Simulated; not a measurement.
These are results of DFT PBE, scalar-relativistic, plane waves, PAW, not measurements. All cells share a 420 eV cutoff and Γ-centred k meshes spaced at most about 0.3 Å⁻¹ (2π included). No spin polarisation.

Each guess is relaxed in cell and atoms at zero pressure, on a coarse mesh first where it starts far from rest and then on a converged one. The steps can't lower the symmetry of the start, but it can rise. Energies are static (0 K, no zero-point motion).

Two unrelaxed guesses for Mg2Cd3O5:

A.

```
CELL_PARAMETERS angstrom
-1.74893 1.74893 12.36678
1.74893 -1.74893 12.36678
1.74893 1.74893 -12.36678
ATOMIC_POSITIONS crystal
Mg 0.90000 0.90000 0.00000
Mg 0.10000 0.10000 0.00000
Cd 0.70000 0.70000 0.00000
Cd 0.30000 0.30000 0.00000
Cd 0.50000 0.50000 0.00000
O 0.80000 0.80000 0.00000
O 0.40000 0.40000 0.00000
O 0.00000 0.00000 0.00000
O 0.60000 0.60000 0.00000
O 0.20000 0.20000 0.00000
```

B.

```
CELL_PARAMETERS angstrom
-1.74893 1.74893 12.36678
1.74893 -1.74893 12.36678
1.74893 1.74893 -12.36678
ATOMIC_POSITIONS crystal
Mg 0.20000 0.20000 0.00000
Mg 0.80000 0.80000 0.00000
Cd 0.60000 0.60000 0.00000
Cd 0.40000 0.40000 0.00000
Cd 0.00000 0.00000 0.00000
O 0.70000 0.70000 0.00000
O 0.30000 0.30000 0.00000
O 0.90000 0.90000 0.00000
O 0.50000 0.50000 0.00000
O 0.10000 0.10000 0.00000
```

Problem. Do they relax into the same structure? If not, which is lower?

Solution. No. B ends lower, by 31 meV/atom. A: I4/mmm at 15.1 Å³/atom → I4/mmm at 12.3 Å³/atom; B: I4/mmm at 15.1 Å³/atom → I4/mmm at 12.2 Å³/atom. Counting O atoms around Cd and Mg (those within 1.25 times the shortest such distance or 1.15 times the sum of covalent radii, 1.27 where that leaves under three; a plus sign parts nearer from farther groups; a slash parts the counts of unlike sites), the end of A has Mg 6, Cd 6 and the end of B has Mg 6, Cd 4+2/6. End of A. Conventional cell: a = 3.267 Å, c = 22.970 Å. Mg has 6 O at 2.18–2.31 Å; around Cd on a site of symmetry 4mm lie 5 O at 2.30–2.31 Å and 1 O at 2.49 Å; O on a site of symmetry 4mm is surrounded by 1 Mg at 2.18 Å, 4 Cd at 2.31 Å and 1 Cd at 2.49 Å; 3 more sites not described. End of B. Conventional cell: a = 3.260 Å, c = 22.987 Å. Around Mg lie 2 O at 2.04–2.16 Å and 4 O at 2.31 Å; around Cd on a site of symmetry 4mm lie 5 O at 2.31 Å and 1 O at 2.45 Å; O on a site of symmetry 4mm has 1 Mg at 2.04 Å, 4 Mg at 2.31 Å and 1 Cd at 2.31 Å; 3 more sites not described.

Cells without such a test can be saddle points. Shaken at random and relaxed again, the end of A came back. Neither end is the lowest form computed: that has Mg and Cd ordered on rock salt sites, space group R-3m (No. 166) and lies 25 meV/atom below the better end. Some candidate types were left out of the draw beforehand, so a known form may be missing.
